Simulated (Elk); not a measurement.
Eigenvalues along a path: a virtual crystal with nuclear charges 47.64, 16.36

```
cell (Å)
  0.0000 2.4724 2.4724
  2.4724 0.0000 2.4724
  2.4724 2.4724 0.0000
atom  nuclear charge  fractional position
  1  47.64  0.0000 0.0000 0.0000
  2  16.36  0.5000 0.5000 0.5000
```

The cell is a prototype at a set volume, not relaxed; it needn't be the stable phase.

All numbers are TB-mBJ results (scalar-relativistic) from Elk 11.2.3 (with local patches), with a Γ-centred 11×11×11 k mesh, Fermi–Dirac smearing of 0.027 eV, R·Kmax = 7.5, lmax = 8, sphere radii Z=47.64 2.22, Z=16.36 2.22 bohr, no spin polarisation. Methods: all-electron APW+lo with Dirac cores.

Fractional nuclear charges stand for the mean of neighbouring elements (virtual-crystal approximation).

The Elk basis is close to the shipped one, so empty levels can be off by a tenth of an eV or more.

Path points, in fractions of the reciprocal vectors: Γ (0.000, 0.000, 0.000), X (0.500, 0.000, 0.500), U (0.625, 0.250, 0.625), K (0.375, 0.375, 0.750), L (0.500, 0.500, 0.500), W (0.500, 0.250, 0.750). The distance column jumps between branches of the path. Levels in eV from the valence-band top; bands 4 to 13, counted from the lowest band of the run. The gap is 2.55 eV.

```
# k(1/Å) point b4 b5 b6 b7 b8 b9 b10 b11 b12 b13
0.000 Γ -15.82 -6.47 -6.47 -6.37 -6.37 -6.37 -2.13 -2.13 -2.13 4.00
0.121 - -15.78 -6.55 -6.47 -6.38 -6.36 -6.36 -2.14 -2.14 -2.14 4.20
0.242 - -15.68 -6.78 -6.45 -6.40 -6.35 -6.35 -2.18 -2.18 -2.16 4.75
0.363 - -15.53 -7.07 -6.44 -6.42 -6.33 -6.33 -2.25 -2.25 -2.20 5.52
0.484 - -15.34 -7.34 -6.50 -6.38 -6.30 -6.30 -2.38 -2.38 -2.26 6.17
0.605 - -15.14 -7.53 -6.56 -6.34 -6.23 -6.23 -2.56 -2.56 -2.39 5.87
0.726 - -14.95 -7.58 -6.62 -6.30 -6.14 -6.14 -2.79 -2.79 -2.62 4.88
0.847 - -14.79 -7.44 -6.68 -6.27 -6.03 -6.03 -3.05 -3.05 -2.99 3.94
0.968 - -14.68 -7.13 -6.73 -6.23 -5.90 -5.90 -3.51 -3.31 -3.31 3.23
1.089 - -14.61 -6.77 -6.66 -6.21 -5.78 -5.78 -4.15 -3.53 -3.53 2.79
1.210 - -14.58 -6.78 -6.20 -6.19 -5.69 -5.69 -4.71 -3.66 -3.66 2.58
1.271 X -14.58 -6.78 -6.20 -6.09 -5.69 -5.69 -4.82 -3.68 -3.68 2.55
1.327 - -14.58 -6.79 -6.22 -6.13 -5.68 -5.64 -4.85 -3.68 -3.64 2.60
1.439 - -14.55 -6.80 -6.38 -6.28 -5.69 -5.42 -5.01 -3.73 -3.38 2.90
1.551 - -14.50 -6.86 -6.63 -6.45 -5.71 -5.27 -5.12 -3.79 -2.93 3.41
1.664 - -14.45 -7.00 -6.88 -6.60 -5.75 -5.53 -4.79 -3.83 -2.39 3.98
1.720 U -14.42 -7.10 -7.00 -6.65 -5.77 -5.61 -4.62 -3.85 -2.10 4.26
2.498 K -14.42 -7.10 -7.00 -6.65 -5.77 -5.61 -4.62 -3.85 -2.10 4.26
2.621 - -14.38 -7.37 -7.22 -6.74 -5.82 -5.72 -4.22 -3.86 -1.47 4.82
2.743 - -14.38 -7.61 -7.38 -6.80 -5.88 -5.75 -3.85 -3.83 -0.87 5.31
2.866 - -14.46 -7.73 -7.47 -6.81 -5.95 -5.78 -3.82 -3.45 -0.41 5.77
2.988 - -14.62 -7.70 -7.48 -6.79 -6.02 -5.84 -3.76 -3.10 -0.16 6.23
3.111 - -14.83 -7.54 -7.42 -6.74 -6.09 -5.91 -3.66 -2.80 -0.16 6.57
3.233 - -15.07 -7.30 -7.29 -6.67 -6.16 -6.02 -3.50 -2.55 -0.41 6.53
3.356 - -15.31 -7.12 -7.02 -6.58 -6.23 -6.13 -3.26 -2.37 -0.82 6.06
3.478 - -15.52 -6.90 -6.77 -6.50 -6.29 -6.24 -2.93 -2.25 -1.28 5.40
3.601 - -15.68 -6.69 -6.59 -6.42 -6.33 -6.31 -2.57 -2.18 -1.71 4.72
3.723 - -15.78 -6.53 -6.50 -6.38 -6.36 -6.36 -2.26 -2.14 -2.02 4.20
3.846 Γ -15.82 -6.47 -6.47 -6.37 -6.37 -6.37 -2.13 -2.13 -2.13 4.00
3.962 - -15.78 -6.51 -6.51 -6.38 -6.36 -6.36 -2.28 -2.07 -2.07 4.18
4.077 - -15.69 -6.62 -6.62 -6.44 -6.32 -6.32 -2.67 -1.89 -1.89 4.64
4.193 - -15.54 -6.78 -6.78 -6.55 -6.25 -6.25 -3.16 -1.62 -1.62 5.19
4.309 - -15.35 -6.97 -6.97 -6.73 -6.18 -6.18 -3.64 -1.30 -1.30 5.57
4.425 - -15.12 -7.16 -7.16 -7.00 -6.10 -6.10 -4.03 -0.96 -0.96 5.55
4.541 - -14.87 -7.33 -7.33 -7.33 -6.02 -6.02 -4.30 -0.63 -0.63 5.25
4.657 - -14.64 -7.67 -7.47 -7.47 -5.95 -5.95 -4.46 -0.35 -0.35 4.90
4.772 - -14.45 -7.94 -7.56 -7.56 -5.89 -5.89 -4.54 -0.13 -0.13 4.63
4.888 - -14.35 -8.10 -7.61 -7.61 -5.87 -5.87 -4.57 -0.01 -0.01 4.48
4.946 L -14.33 -8.12 -7.61 -7.61 -5.86 -5.86 -4.57 0.00 0.00 4.46
5.006 - -14.33 -8.11 -7.61 -7.60 -5.86 -5.86 -4.58 -0.06 -0.02 4.51
5.126 - -14.34 -8.03 -7.57 -7.53 -5.86 -5.86 -4.58 -0.49 -0.20 4.90
5.246 - -14.35 -7.87 -7.49 -7.41 -5.87 -5.85 -4.59 -1.16 -0.55 5.48
5.365 - -14.36 -7.69 -7.36 -7.24 -5.85 -5.84 -4.59 -1.92 -1.04 6.12
5.485 - -14.37 -7.53 -7.17 -7.05 -5.82 -5.78 -4.56 -2.68 -1.61 6.04
5.605 - -14.38 -7.41 -6.97 -6.90 -5.77 -5.61 -4.49 -3.39 -2.20 5.90
5.725 - -14.38 -7.34 -6.82 -6.81 -5.71 -5.34 -4.37 -3.99 -2.70 5.83
5.845 W -14.39 -7.30 -6.77 -6.77 -5.67 -5.14 -4.29 -4.29 -2.92 5.81
5.960 - -14.40 -7.23 -6.81 -6.71 -5.68 -5.14 -4.55 -4.07 -2.95 5.34
6.076 - -14.45 -7.01 -6.82 -6.61 -5.68 -5.12 -4.84 -3.90 -3.05 4.44
6.191 - -14.50 -6.81 -6.71 -6.47 -5.69 -5.14 -5.06 -3.79 -3.22 3.58
6.307 - -14.55 -6.80 -6.41 -6.30 -5.69 -5.42 -4.96 -3.71 -3.45 2.94
6.422 - -14.58 -6.79 -6.22 -6.13 -5.69 -5.64 -4.85 -3.68 -3.64 2.60
6.480 X -14.58 -6.78 -6.20 -6.09 -5.69 -5.69 -4.82 -3.68 -3.68 2.55
```

The Elk run behind this (2 atoms in its input) took 80 s of wall time on one thread of Arm Neoverse N1. The command was `OMP_NUM_THREADS=1 elk`. The host was shared with other jobs.
